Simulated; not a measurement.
Input

```yaml
crystal:
  lattice:
    - [0.0, 3.3841729111, 3.3841729111]
    - [3.3841729111, 0.0, 3.3841729111]
    - [3.3841729111, 3.3841729111, 0.0]
  atoms:
    - { symbol: Cd, position: [0.125, 0.125, 0.125] }
    - { symbol: Cd, position: [0.875, 0.875, 0.875] }
hamiltonian:
  xc: pbe
  pseudopotentials:
    kind: paw
    paw:
      Cd: "pseudopotentials/Cd.paw"
basis:
  ecutwfc: 420
  fft_grid_basis: typed
kpoints:
  mp_grid: { grid: [13, 13, 13], shift: [0, 0, 0] }
magnetization:
  spin_polarized: false
scf:
  occupations: { method: fermi_dirac, width: 0.1 }
output:
  stress: true
```

Output

```
Engine: dft, x86_64-unknown-linux-gnu
Pseudopotentials: kind: paw
Pseudopotential: Cd, paw, valence charge 20, recommended cutoff 420 eV (normal) 
Functional definition: PBE
  parameter kappa = 0.804
  parameter beta = 0.06672455060314922
  exchange = pbe_x(kappa = kappa, mu = beta*pi^2/3)
  correlation = pbe_c(beta = beta)
Crystal: 2 atoms, lattice volume = 77.515 Å³
Basis set: ecut = 420 eV, 1459 PW (Γ)
Bands: 24, of which v1, the nominal top of the filled ones, is band 20 counted from 1 (19 counted from 0)
Symmetry: 48 space group operations
Space group: Fd-3m (ITA 227), of the structure as read, at distance tolerance 4.3e-5 Å
k-points: 84 of 2197
Non-local potential: Cd, projectors of the file, l = 0: 3, l = 1: 2, l = 2: 2, l = 3: 1
PAW form: soft (Blöchl's): semilocal exchange-correlation on the pseudo side does not see the compensation charge
PAW one-centre angular grid: Cd, 590 points (default); XC on 64 Gauss nodes
Initial density: superposition of atomic densities (neutral atoms: chi_scale 0, normalization atom), corrected by the library's trained network
Initial wavefunctions: pseudopotential atomic-orbital guess
Functional: x = pbe(κ = 0.804, μ = 0.2195149727645171), c = pbe(β = 0.06672455060314922)
SCF iter   1: F=—  HF=-16508.260949 eV  |F-HF|=—  |Δ(HF+E_count)|=         —  Δρ=6.84e-4  dr2=4.99e-4  ethr=1.77e-3  ⟨swp⟩=5.2  Hψ=8021  notcnv=0
SCF iter   2: F=—  HF=-16508.261917 eV  |F-HF|=—  |Δ(HF+E_count)|=   9.68e-4  Δρ=2.17e-4  dr2=8.06e-5  ethr=1.25e-6  ⟨swp⟩=2.8  Hψ=4558  notcnv=0
SCF iter   3: F=—  HF=-16508.261957 eV  |F-HF|=—  |Δ(HF+E_count)|=   4.00e-5  Δρ=2.46e-4  dr2=3.37e-5  ethr=2.02e-7  ⟨swp⟩=2.0  Hψ=3029  notcnv=0
SCF iter   4: F=—  HF=-16508.261948 eV  |F-HF|=—  |Δ(HF+E_count)|=   9.25e-6  Δρ=6.20e-5  dr2=2.68e-6  ethr=8.43e-8  ⟨swp⟩=2.0  Hψ=3520  notcnv=0
iter 5 did not close the SCF: its close was put off for the readings that it lacked (scf_convergence_deferred on its scf_iter line)
SCF iter   5: F=-16508.261949 eV  HF=-16508.261949 eV  |F-HF|=2.82e-7  |Δ(HF+E_count)|=   1.13e-6  Δρ=1.02e-5  dr2=7.90e-8  ethr=6.71e-9  ⟨swp⟩=2.0  Hψ=3025  notcnv=0
SCF iter   6: F=-16508.261949 eV  HF=-16508.261949 eV  |F-HF|=6.14e-9  |Δ(HF+E_count)|=   3.21e-7  Δρ=1.80e-6  dr2=1.95e-9  ethr=1.98e-10  ⟨swp⟩=2.0  Hψ=7094  notcnv=0
SCF 1 converged in 6 iterations: F = -16508.261949 eV  dr2 = 1.95e-9
SCF converged after 6 iterations
Free energy (F): -16508.261949 eV
Harris-Foulkes:  -16508.261949 eV  (|F-HF|=6.14e-9)
Internal energy: -16508.223237 eV  (E = F + TS)
E sigma→0 (E₀):  -16508.242593 eV
Entropy (-TS):   -0.038712 eV (-19.356 meV/atom)
Fermi energy:    6.528546 eV
--- Per-component energies (eV) ---
  E_band       = -1102.708688
  E_kinetic    = 1009.257377
  E_local      = -8303.820677  (includes V_loc(G=0)·N_el)
  E_nonlocal   = 63.521437
  E_hartree    = 3824.094324
  E_xc         = -352.366767
  E_vxc        = -441.584640  (∫ρ·V_xc dr)
  E_paw        = -8164.747089  (= ΣΔE_a)
  E_vpaw       = -1078.274240  (= ΣTr[D̂ρ^β])
  E_aug_tail   = 0.000028  (compensation charges beyond the density's cutoff)
  E_ewald      = -4584.161870
  E_smearing   = -0.038712  (= −TS)
  E_closure    = 0.000000  (closes the sum)
  Σ components = -16508.261949   (vs F -16508.261949, Δ=0.00e0)
--- Stress (GPa, compression-positive) ---
       -0.427955      -0.000000       0.000000
       -0.000000      -0.427955       0.000000
       -0.000000       0.000000      -0.427955
  P = ⅓ Tr σ = -0.4280 GPa (-4.280 kbar)
```

The PBE equation of state behind this (2 atoms in its input) took 11 s on one thread (processor not recorded). The program was a development build.
